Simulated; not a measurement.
# Ni (Ni (11-20), 2 layers): a single-point run

Wanted: a converged single-point run for Ni (Ni (11-20), 2 layers), and a check of what comes out. The structure is shown as the input types it.

Computed with an electronic-structure code (DFT, PBEsol, PAW with the program's default frozen-core files, scalar-relativistic, unless a step's input says otherwise).

1 further run of the same task is left out (it didn't finish). Runs told in other sessions of the task aren't counted.

**1. Starting point**

The structure is orthorhombic, space group Pbcm (No. 57). The conventional cell has a = 17.223 Å, b = 4.237 Å, c = 4.019 Å, α = 90.00°, β = 90.00°, γ = 90.00°. Ni (site symmetry m) is surrounded by 6 Ni at 2.27 to 2.36 Å.

Coordinates:

```
CELL_PARAMETERS angstrom
4.23685 0.00000 0.00000
0.00000 4.01857 0.00000
0.00000 0.00000 17.22310
ATOMIC_POSITIONS crystal
Ni 0.10363 0.75000 0.47638
Ni 0.39637 0.25000 0.47638
Ni 0.60363 0.75000 0.52362
Ni 0.89637 0.25000 0.52362
```

**2. Input and run**

Contents of input.yaml:

```yaml
crystal:
  lattice:
    - [4.2368467844, 0.0, 0.0]
    - [0.0, 4.0185732436, 0.0]
    - [0.0, 0.0, 17.2231]
  atoms:
    - { symbol: Ni, position: [0.1036279752, 0.75, 0.4763781955], spin: 1.0 }
    - { symbol: Ni, position: [0.3963720248, 0.25, 0.4763781955], spin: 1.0 }
    - { symbol: Ni, position: [0.6036274253, 0.75, 0.5236218045], spin: 1.0 }
    - { symbol: Ni, position: [0.8963725747, 0.25, 0.5236218045], spin: 1.0 }
  periodic: [true, true, false]
magnetization:
  spin_polarized: true
kpoints:
  mp_grid: { grid: [10, 10, 1] }
scf:
  occupations: { method: fermi_dirac, width: 0.05 }
  max_iter: 80
hamiltonian:
  xc: pbesol
  pseudopotentials: { kind: paw }
output:
  forces: true
  stress: true
  eigenvalues: true
total_charge: 4
```

The run is started by

```
> dft run input.yaml --threads 2 --pin off --max-ram 6144MiB --backend cpu --events-out ev --progress --plain --runs-dir out
```

Q: Will this input give a usable result? If not, why, and what should change?

This run ends as converged, with warnings (slab cell height set, structure snapped to symmetry). It gives a largest force of 9.8 eV/Å, which is large; a structure far from rest gives such values too, whatever the setting.

Look at the input: total_charge is 4. The typed charge changes the electron count, so this is no longer the system that was meant.

Run again and compare: delete total_charge (the default then holds).

Timing: of two timed runs behind this (inputs of 4 atoms), the shorter took 1.7 min of wall time and the longer 2.1 min, on 2 threads of Arm Neoverse V1. The hosts were shared with other jobs. The program was a development build.
